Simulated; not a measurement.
InSe as a GaSe-type monolayer: a single-point calculation in a PAW code (PBE0). The cell was relaxed beforehand with r2SCAN.

input.yaml:
```yaml
crystal:
  lattice:
    - [4.0372197485, 0.0, 0.0]
    - [-2.0186098743, 3.4963348629, 0.0]
    - [0.0, 0.0, 33.7651760032]
  atoms:
    - { symbol: In, position: [0.3333333333, 0.6666666667, 0.3671853252] }
    - { symbol: In, position: [0.3333333333, 0.6666666667, 0.2843735471] }
    - { symbol: Se, position: [0.6666666667, 0.3333333333, 0.404573509] }
    - { symbol: Se, position: [0.6666666667, 0.3333333333, 0.2469853633] }
  periodic: [true, true, false]
kpoints:
  mp_grid: { grid: [6, 6, 1] }
  band_path:
    path:
      - [0.0, 0.0, 0.0]
      - [0.5, 0.0, 0.0]
      - [0.3333333333, 0.3333333333, 0.0]
      - [-0.09375, 0.177083, 0.0]
    npoints: 1
hamiltonian:
  xc: pbe0
scf:
  occupations: { method: fixed }
  n_extra_bands: 5
output:
  forces: true
  stress: true
  eigenvalues: true
```

It took 71 s on 1 × NVIDIA H100 80GB HBM3 with 2 threads of AMD EPYC 7R13 Processor (Zen 3), on a shared host, load about 4.8 per core; peak host memory 4.5 GiB.

The log, with set-up remarks and timings taken out:
```
Pseudopotential: In, paw, valence charge 13, recommended cutoff 420 eV (normal)
Pseudopotential: Se, paw, valence charge 16, recommended cutoff 420 eV (normal)
Functional definition: PBE0
Crystal: 4 atoms, lattice volume = 476.611 Å³
Basis set: ecut = 420 eV, 9341 PW (Γ)
Bands: 34, of which v1, the nominal top of the filled ones, is band 29 counted from 1 (28 counted from 0)
Symmetry: 12 space group operations
Space group: P-6m2 (ITA 187)
k-points: 7 of 36 (time reversal used)
[warm-up without exact exchange]
SCF iter   1: HF=-22135.917696 eV  Δρ=1.13e-3  dr2=1.52e-2
SCF iter   2: HF=-22135.921761 eV  Δρ=8.73e-4  dr2=2.54e-2
SCF iter   3: HF=-22135.917455 eV  Δρ=2.67e-4  dr2=1.15e-3
SCF iter   4: HF=-22135.917408 eV  Δρ=1.01e-4  dr2=4.44e-5
SCF 1 stopped early in 4 iterations: F = -22135.917467 eV  dr2 = 4.44e-5
[exact exchange on]
Exchange kernel: α = 0.2500, full range, Wigner–Seitz truncation, v(0) = 22502.4749 eV·Å³, q-mesh 6×6×1
SCF iter   1: HF=-22145.407016 eV  Δρ=2.46e-3  dr2=3.16e-2
SCF iter   2: HF=-22145.397581 eV  Δρ=1.28e-3  dr2=2.20e-2
SCF iter   3: HF=-22145.394529 eV  Δρ=6.19e-4  dr2=8.33e-3
SCF iter   4: HF=-22145.414695 eV  Δρ=7.41e-4  dr2=3.87e-3
SCF iter   5: HF=-22145.413969 eV  Δρ=3.59e-4  dr2=9.15e-4
SCF iter   6: HF=-22145.413807 eV  Δρ=8.14e-5  dr2=1.31e-4
SCF iter   7: HF=-22145.414503 eV  Δρ=9.15e-5  dr2=1.23e-4
SCF iter   8: HF=-22145.414475 eV  Δρ=1.22e-5  dr2=5.40e-6
SCF 2 stopped early in 8 iterations: F = -22145.414474 eV  dr2 = 5.40e-6
hybrid outer 1: dexx = +2.486e-2 eV, tail = 1.27e-4 eV
SCF iter   1: HF=-22145.414694 eV  Δρ=2.60e-5  dr2=7.00e-6
SCF iter   2: HF=-22145.414697 eV  Δρ=1.56e-5  dr2=1.02e-6
SCF iter   3: HF=-22145.414698 eV  Δρ=8.42e-6  dr2=2.90e-7
SCF iter   4: HF=-22145.414698 eV  Δρ=2.20e-6  dr2=2.61e-8
SCF iter   5: HF=-22145.414698 eV  Δρ=9.16e-7  dr2=1.23e-8
SCF iter   6: HF=-22145.414698 eV  Δρ=1.93e-7  dr2=8.82e-10
SCF iter   7: HF=-22145.414698 eV  Δρ=1.05e-7  dr2=4.40e-10
SCF 3 converged in 7 iterations: F = -22145.414698 eV  dr2 = 4.40e-10
hybrid outer 2: dexx = +2.397e-6 eV, tail = 7.78e-8 eV, Δε = 3.05e-3 eV, ΔF = 9.00e-3 eV/Å
SCF iter   1: HF=-22145.414699 eV  Δρ=5.31e-7  dr2=1.15e-9
SCF iter   2: HF=-22145.414699 eV  Δρ=1.94e-7  dr2=2.68e-10
SCF 4 converged in 2 iterations: F = -22145.414699 eV  dr2 = 2.68e-10
hybrid outer 3: dexx = +7.097e-10 eV, tail = 7.01e-10 eV, Δε = 4.34e-5 eV, ΔF = 2.62e-4 eV/Å
hybrid SCF converged: 3 outer / 17 inner (+4 warm-up)
Free energy (F): -22145.414699 eV
Fermi energy:    -6.813655 eV
--- Forces (eV/Å), atoms counted from 1 ---
  atom   1  In      0.00000      0.00000      0.06965
  atom   2  In      0.00000      0.00000    -0.06965
  atom   3  Se      0.00000      0.00000    -0.07388
  atom   4  Se      0.00000      0.00000      0.07388
--- 2D stress c σ (N/m, compression-positive) ---
       -0.227359       0.000000       0.000000
        0.000000      -0.227359       0.000000
        0.000000       0.000000       0.000000
  P = ½ c Tr σ = -0.2274 N/m
```

bands.tsv, columns around the gap (it counts bands from 0):
```tsv
# k_distance	band_24	band_25	band_26	band_27	band_28	band_29	band_30	band_31	band_32
# fermi_ev = -6.813655
# [0, 0, 0] at k_distance = 0.000000
# [0.5, 0, 0] at k_distance = 0.898539
# [0.3333333333, 0.3333333333, 0] at k_distance = 1.417310
# [-0.09375, 0.177083, 0] at k_distance = 2.357212
# levels_relative_to = fermi_ev
0.000	-0.668	-0.668	-0.581	-0.581	-0.060	2.950	4.204	6.574	6.574
0.899	-2.828	-1.825	-1.805	-1.630	-1.019	3.594	3.800	5.666	6.004
1.417	-3.525	-3.190	-2.048	-1.534	-1.169	3.868	4.728	5.540	6.645
2.357	-1.777	-1.570	-1.012	-0.884	0.006	3.914	5.250	5.505	6.744
```
In order the rows are Γ, M, K, (-0.094, 0.177, 0).

With PBE0 the valence top lies at k = (-0.094, 0.177, 0) and the conduction bottom at Γ, 2.94 eV higher; the smallest vertical gap, at Γ, is 3.01 eV. Edges are sought over the mesh and the listed points. The mean stress, -0.2 N/m, is small, and the program warns that its thresholds are loose for a hybrid's stress. The largest force is 0.07 eV/Å.

Values at 0 K without nuclear motion; spin polarisation is off, and the phase may be a hypothetical one.

No spin-orbit coupling is included; it can move band edges with weight on the heavy atoms by tenths of an eV.

The meshes of the hybrids are coarse, so their gaps aren't converged to the digits shown.
